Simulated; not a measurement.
**4 guesses for Cd2CuO3 and where they end**

Computed with DFT PBE, scalar-relativistic, plane waves, PAW. All cells share a 420 eV cutoff and Γ-centred k meshes spaced about 0.3 Å⁻¹ or finer (0.25 for metals, 2π included). Collinear spin in cells that started with moments and kept them past the coarse steps, no spin elsewhere.

Each guess was relaxed in cell and atoms at zero pressure, within the symmetry of its start. These are static total energies at zero pressure. Coordination counts O atoms around Cd and Cu (those within 1.25 times the shortest such distance or 1.15 times the sum of covalent radii; a plus sign parts nearer from farther groups).

```tsv
guess	made from	start group	V start (Å³/atom)	end group	V end (Å³/atom)	coordination at the end	gap on mesh (eV)	largest moment (μB)	E over the lowest end (meV/atom)
1	a cell proposed by chemical analogy	Immm	14.0	Immm	12.6	Cd 7, Cu 4	0	-	0
2	a cell proposed by chemical analogy	Immm	14.0	?	?	?	?	?	?
3	a cell proposed by chemical analogy	I4/mmm	14.0	I4/mmm	12.4	Cd 6, Cu 2+4	0	0.6	46
4	a cell proposed by chemical analogy	P-3m1	14.0	P-3m1	12.2	Cd 6, Cu 6	0	0.6	40
```

Guess 2 as it starts:

```cif
data_structure
_symmetry_space_group_name_H-M 'P 1'
_symmetry_Int_Tables_number 1
_cell_length_a 5.9587
_cell_length_b 5.9587
_cell_length_c 5.9587
_cell_angle_alpha 149.347
_cell_angle_beta 128.259
_cell_angle_gamma 61.348
_cell_volume 83.95
loop_
_atom_site_label
_atom_site_type_symbol
_atom_site_fract_x
_atom_site_fract_y
_atom_site_fract_z
_atom_site_occupancy
Cd1 Cd 0.33300 0.33300 0.00000 1
Cd2 Cd 0.66700 0.66700 0.00000 1
Cu1 Cu 0.00000 0.00000 0.00000 1
O1 O 0.14500 0.64500 0.50000 1
O2 O 0.85500 0.35500 0.50000 1
O3 O 0.50000 0.00000 0.50000 1
```

Task: Fill in the missing row: what does this guess relax into, and where does it rank?

Result: It ends in Cd and Cu ordered on rock salt sites, space group Immm (No. 71), with a = 3.202 Å, b = 4.758 Å, c = 9.693 Å, 12.3 Å³/atom and no gap, with moments up to 0.6 μB. It lies 39 meV/atom over the lowest end, above guess 1 and within the noise of guess 4. Counting O atoms around Cd and Cu, this end has Cd 6, Cu 4+2 and the lowest (guess 1) has Cd 7, Cu 4.

```xyz
6
Lattice="-1.6011 2.3792 4.8467 1.6011 -2.3792 4.8467 1.6011 2.3792 -4.8467" Properties=species:S:1:pos:R:3 pbc="T T T"
Cd    0.0000    0.0000    3.2243
Cd    0.0000    0.0000    6.4691
Cu    0.0000    0.0000    0.0000
O     1.6011    0.0000    1.4242
O     0.0000    2.3792    3.4224
O     0.0000    2.3792    0.0000
```

Formation energies are uncorrected and refer to the elements' standard structures at the same level (O₂ as a molecule).

Task: Is the lowest end bound against the elements?

Result: Yes: its formation energy is −0.76 eV/atom. A negative formation energy is needed for stability but isn't enough: competing phases decide.

For metals, differences of a few meV/atom aren't resolved. In such compounds of Cu a zero gap at this level may well be an artefact, since no Hubbard U is applied. In Immm at 12.6 Å³/atom an odd number of electrons in the primitive cell allows no gap without spin; a larger cell or a magnetic state could open one. Another magnetic order may lie lower. Cells relaxed within their symmetry can be saddle points; a later kick test found a lower structure for Cd2CuO3 Immm. A lower structure may well exist outside this small set. Some types were kept out of the candidates beforehand, so the set may lack a known form.

Timing: 8 of the runs behind this (PBE cell relaxation; inputs of 6 atoms) needed 19 s to 12 min of wall time each (median 85 s), on one thread of Intel Xeon Platinum 8375C (Ice Lake). Launch command: `dft run input.yaml --threads 1 --pin off --max-ram 2560MiB --backend cpu --events-out ev --progress --plain --runs-dir out`. The hosts were shared, and the program was a development build.
